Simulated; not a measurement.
Put Al3BP4 in P-4m2 (No. 115): Al on 2f and 1d; B on 1a; P on 2g and 2g. This trial cell of Al3BP4 was written down by chemical analogy.

The calculation used DFT PBE, scalar-relativistic, plane waves, PAW. Cutoff 420 eV, Γ-centred mesh, Gaussian smearing, no spin polarisation.

Energies over the elements count from the elements' standard structures at the same level, with no fitted energy shifts. The references include black phosphorus.

Question: Predict the relaxed structure.

Answer:

Space group P-4m2 (No. 115). a = 3.689 Å, b = 3.689 Å, c = 10.842 Å, α = 90.00°, β = 90.00°, γ = 90.00°
| atom | site | symmetry | x | y | z |
| --- | --- | --- | --- | --- | --- |
| Al | 2f | 2mm. | 0.5000 | 0.5000 | 0.7663 |
| Al | 1d | -4m2 | 0.0000 | 0.0000 | 0.5000 |
| B | 1a | -4m2 | 0.0000 | 0.0000 | 0.0000 |
| P | 2g | 2mm. | 0.0000 | 0.5000 | 0.0986 |
| P | 2g | 2mm. | 0.0000 | 0.5000 | 0.6333 |

Al on a site of symmetry 2mm has 4 P at 2.34–2.36 Å; around Al on a site of symmetry -4m2 lie 4 P at 2.34 Å; around B lie 4 P at 2.13 Å; around P on its first site lie 2 B at 2.13 Å and 2 Al at 2.36 Å; 1 more site not described. Another local minimum with the same sites may exist.

Question: And its energy and gap?

Answer: The formation energy is −0.398 eV/atom. The gap on the 8×8×4 mesh of the 8-atom cell is 0.97 eV.

The last run used Gaussian smearing of 0.02 eV. Kohn–Sham gaps at this level usually fall short of measured ones. The reference form of P is held partly by dispersion forces, which this level lacks. A structure relaxed within its symmetry needn't be a true minimum. Another cell of the same search, in Pmn2_1, lies 78 meV/atom lower, so this cell isn't the stable form at this level.

Run times: 3 of the runs behind this (PBE cell relaxation; inputs of 8 to 16 atoms) took 11 to 83 s of wall time each, on one thread of Intel Xeon 6975P-C (Granite Rapids). Launch command: `dft run input.yaml --threads 1 --pin off --max-ram 2560MiB --backend cpu --events-out ev --progress --plain --runs-dir out`. The hosts were shared with other jobs. The program was a development build.
